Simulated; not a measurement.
A free-standing Janus 1T monolayer of HfOSe, relaxed with r2SCAN in a plane-wave code. In-plane lattice: a = 3.454 Å, b = 3.454 Å, γ = 120.0°; thickness between the outer nuclei 2.52 Å. Around Hf lie 3 O at 2.15 Å and 3 Se at 2.64 Å; around O lie 3 Hf at 2.15 Å; around Se lie 3 Hf at 2.64 Å.

The axes x, y and z are those of this cell:
```yaml
crystal:
  lattice:
    - [3.45389, 0.00000, 0.00000]
    - [-1.72695, 2.99116, 0.00000]
    - [0.00000, 0.00000, 30.04169]
  atoms:
    - { symbol: Hf, position: [0.00000, 0.00000, 0.30987] }
    - { symbol: O, position: [0.33333, 0.66667, 0.33644] }
    - { symbol: Se, position: [0.66667, 0.33333, 0.25243] }
```
Two periodic directions, a and b.

Unstrained: PBE gives an indirect gap of 1.203 eV, from Γ to Γ–M (0.80 of the way from Γ); the least direct gap is 1.764 eV at Γ. With r2SCAN the valence top lies at Γ and the conduction bottom at Γ–M (0.80 of the way from Γ), 1.521 eV higher; the smallest vertical gap, at Γ, is 2.071 eV. The HSE06 gap is indirect, 1.995 eV (Γ to Γ–M (0.80 of the way from Γ)), below the direct gap of 2.637 eV at Γ. Meshes: PBE 12×12×1, r2SCAN 12×12×1, HSE06 6×6×1. Strains are changes of length per length. After each strain the atoms were relaxed again with r2SCAN within the symmetry that the strain leaves, so tilts or polar shifts that break it weren't tested; points keep the names that they have in the unstrained zone. The calculation is spin-unpolarised, and the structure need not be a phase that has been made.

(1) Apply in-plane biaxial -5.0 %. How far does the gap move, against the unstrained cell?

(2) Estimate what in-plane biaxial -3.0 % does to the gap.

Results:

(1) PBE: the gap goes from 1.203 to 0.360 eV (-0.843 eV); the edges go from Γ → Γ–M (0.80) to Γ → M. r2SCAN: the gap goes from 1.521 to 0.629 eV (-0.892 eV); the edges go from Γ → Γ–M (0.80) to Γ → M. HSE06: the gap goes from 1.995 to 1.028 eV (-0.967 eV); the edges go from Γ → Γ–M (0.80) to Γ → M. The r2SCAN energy rises by 95.3 meV an atom.

(2) PBE: the gap goes from 1.203 to 0.733 eV (-0.470 eV); the edges go from Γ → Γ–M (0.80) to Γ → Γ–M (0.86). r2SCAN: the gap goes from 1.521 to 1.026 eV (-0.495 eV); the edges go from Γ → Γ–M (0.80) to Γ → Γ–M (0.86). HSE06: the gap goes from 1.995 to 1.456 eV (-0.539 eV); the edges go from Γ → Γ–M (0.80) to Γ → M. The r2SCAN energy rises by 33.1 meV an atom.

Spin-orbit coupling is left out, which matters wherever the heavy atoms make up the band edges.

Where an edge lies off the special points, it is a point of the mesh or the k point where a search put PBE's edge or least direct gap, reused for the other functionals, whose own edges may lie a little apart.

The meshes of the hybrids are coarse, so their gaps aren't converged to the digits shown.

For some runs the program warns that the potential is rough where the density is thin, which bears on empty states near the vacuum.

Wall times with 3 atoms in the input: PBE single point (3 runs), 12 to 14 s each; r2SCAN single point (3 runs), 25 to 29 s each; HSE06 single point (3 runs), 4.1 to 5.2 min each. They ran on 4 threads of Intel Xeon at 2.5 GHz (Skylake/Cascade Lake). Launch command: `dft run input.yaml --threads 4 --pin off --max-ram 5529MiB --backend cpu --events-out ev --progress --plain --runs-dir out`. This isn't a like-for-like benchmark. The hosts were shared, so the times are rough. The program was a development build.
